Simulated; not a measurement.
# Calculated K-41 NMR of the central transition for K₂PtC₆N₆

Cell: a refined structure from the COD, ions relaxed with PBE at fixed cell.

```cif
data_K2PtC6N6
_symmetry_space_group_name_H-M 'P-31m'
_symmetry_Int_Tables_number 162
_cell_length_a 7.3928
_cell_length_b 7.3928
_cell_length_c 6.6613
_cell_angle_alpha 90.000
_cell_angle_beta 90.000
_cell_angle_gamma 120.000
loop_
_atom_site_label
_atom_site_type_symbol
_atom_site_symmetry_multiplicity
_atom_site_Wyckoff_symbol
_atom_site_fract_x
_atom_site_fract_y
_atom_site_fract_z
K K 2 d 0.3333 0.6667 0.5000
Pt Pt 1 a 0.0000 0.0000 0.0000
C C 6 k 0.2230 0.2230 0.1740
N N 6 k 0.3513 0.3513 0.2751
```

One atom of each set is listed.

Computed with an electronic-structure code: DFT, r2SCAN, plane waves and PAW, scalar-relativistic, 500 eV cutoff, Γ-centred 5×5×5 k-points, Fermi–Dirac smearing 0.05 eV.

K-41 has I = 3/2 and Q = 73.40 mb (Pyykkö 2018); at 21.1 T its Larmor frequency is ν₀ = 23.0 MHz. Only the quadrupole interaction is simulated: positions count from each site's isotropic chemical shift, and shift anisotropy, dipolar and J coupling are left out.

Simulated pattern of one K site (static powder, Gaussian broadening 0.5 kHz):

```tsv
offset (kHz)	height
-7.48	0
-7.17	12
-6.86	69
-6.55	100
-6.25	73
-5.94	55
-5.63	47
-5.32	42
-5.02	38
-4.71	36
-4.40	34
-4.10	32
-3.79	31
-3.48	30
-3.17	29
-2.87	29
-2.56	28
-2.25	27
-1.94	27
-1.64	27
-1.33	27
-1.02	27
-0.72	27
-0.41	27
-0.10	25
0.21	22
0.51	21
0.82	22
1.13	23
1.44	24
1.74	25
2.05	27
2.36	30
2.67	33
2.97	39
3.28	51
3.59	71
3.89	49
4.20	9
4.51	0
```

(1) Which |C_Q| and η does the pattern imply?

## Answers

(1) The pattern spans 10.6 kHz before broadening and its centre of gravity is at -2.03 kHz, which fixes P_Q; the places of the horns and steps fix η. That gives P_Q = 1.37 MHz, |C_Q| = 1.37 MHz and η = 0.00. The sign of C_Q can't be read from the pattern.

An axis of threefold or higher order runs through K, so V_zz lies along it and η is zero.

The largest force is 0.9 eV/Å, so the atoms aren't at the calculated equilibrium and relaxing them would move these values. The database entry as given showed forces above 3 eV/Å or a pressure above 30 GPa, though relaxing it moves no atom far.

Timing: the run behind this (15 atoms in its input) took 72 s of wall time on one thread of Arm Neoverse V1, with a peak memory of 1.3 GiB. Launch command: `dft run input.yaml --threads 1 --pin off --max-ram 3072MiB --backend cpu --events-out ev --progress --plain --runs-dir out`. The host was shared, and the program was a development build.
